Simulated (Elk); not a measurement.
# Eigenvalues along a path: a virtual crystal with nuclear charges 39.65

```
cell (Å)
  0.0000 2.4124 2.4124
  2.4124 0.0000 2.4124
  2.4124 2.4124 0.0000
atom  nuclear charge  fractional position
  1  39.65  0.0000 0.0000 0.0000
```

This is a prototype cell at a chosen volume, and whether it is the ground state is a separate question.

All numbers are PBE results (scalar-relativistic) from Elk 11.2.3 (with local patches), with a Γ-centred 14×14×14 k mesh, Fermi–Dirac smearing of 0.082 eV, R·Kmax = 7.5, lmax = 8, sphere radii Z=39.65 2.60 bohr, no spin polarisation. Methods: all-electron APW+lo with Dirac cores.

This run: fcc structure.

Fractional nuclear charges stand for the mean of neighbouring elements (virtual-crystal approximation).

Elk's basis wasn't converged run by run.

Path points, in fractions of the reciprocal vectors: Γ (0.000, 0.000, 0.000), X (0.500, 0.000, 0.500), U (0.625, 0.250, 0.625), K (0.375, 0.375, 0.750), L (0.500, 0.500, 0.500), W (0.500, 0.250, 0.750). The distance column jumps between branches of the path. Levels in eV from the Fermi level; bands 5 to 10, counted from the lowest band of the run. The gap is zero.

```
# k(1/Å) point b5 b6 b7 b8 b9 b10
0.000 Γ -5.13 1.23 1.23 1.23 3.28 3.28
0.186 - -4.95 1.02 1.33 1.33 3.04 3.34
0.372 - -4.42 0.51 1.65 1.65 2.42 3.52
0.558 - -3.65 -0.11 1.67 2.17 2.17 3.80
0.744 - -2.83 -0.68 1.15 2.89 2.89 4.13
0.930 - -2.33 -1.12 1.25 3.77 3.77 4.46
1.116 - -2.25 -1.40 1.89 4.68 4.70 4.70
1.302 X -2.27 -1.50 2.29 4.77 5.20 5.20
1.456 - -2.17 -1.42 2.00 4.49 5.13 5.61
1.609 - -1.88 -1.21 1.42 3.85 4.89 6.51
1.763 U -1.48 -0.96 0.83 3.21 4.53 6.26
2.560 K -1.48 -0.96 0.83 3.21 4.53 6.26
2.733 - -1.02 -0.81 0.30 2.61 4.00 5.89
2.905 - -1.35 -0.26 -0.03 2.24 3.42 5.89
3.078 - -2.11 -0.13 0.39 2.09 2.84 5.43
3.251 - -2.99 -0.02 0.99 2.18 2.30 4.52
3.423 - -3.83 0.28 1.40 1.85 2.45 3.73
3.596 - -4.52 0.69 1.46 1.51 2.82 3.34
3.769 - -4.98 1.07 1.30 1.31 3.14 3.27
3.941 Γ -5.13 1.23 1.23 1.23 3.28 3.28
4.129 - -4.95 1.05 1.31 1.31 3.20 3.20
4.317 - -4.42 0.64 1.48 1.48 3.09 3.09
4.505 - -3.68 0.27 1.50 1.50 3.30 3.30
4.693 - -2.95 0.18 1.32 1.32 3.87 3.87
4.881 - -2.54 0.46 1.15 1.15 4.50 4.50
5.069 L -2.43 0.68 1.08 1.08 4.77 4.77
5.223 - -2.30 0.45 1.04 1.19 4.73 4.95
5.376 - -1.95 -0.01 0.81 1.50 4.61 5.45
5.530 - -1.44 -0.49 0.47 1.98 4.45 6.15
5.683 - -0.87 -0.86 0.15 2.39 4.45 6.90
5.837 - -1.13 -0.37 -0.07 2.42 4.88 7.34
5.990 W -1.22 -0.15 -0.15 2.34 5.21 7.82
6.153 - -1.43 -0.72 0.53 2.72 5.21 7.14
6.316 - -1.83 -1.15 1.28 3.58 5.21 6.33
6.478 - -2.15 -1.41 1.96 4.42 5.20 5.56
6.641 X -2.27 -1.50 2.29 4.77 5.20 5.20
```

The Elk run behind this needed 9.7 s (wall time) on one thread of Arm Neoverse V2. Launch command: `OMP_NUM_THREADS=1 elk`. The host was shared with other jobs, which can slow a run.
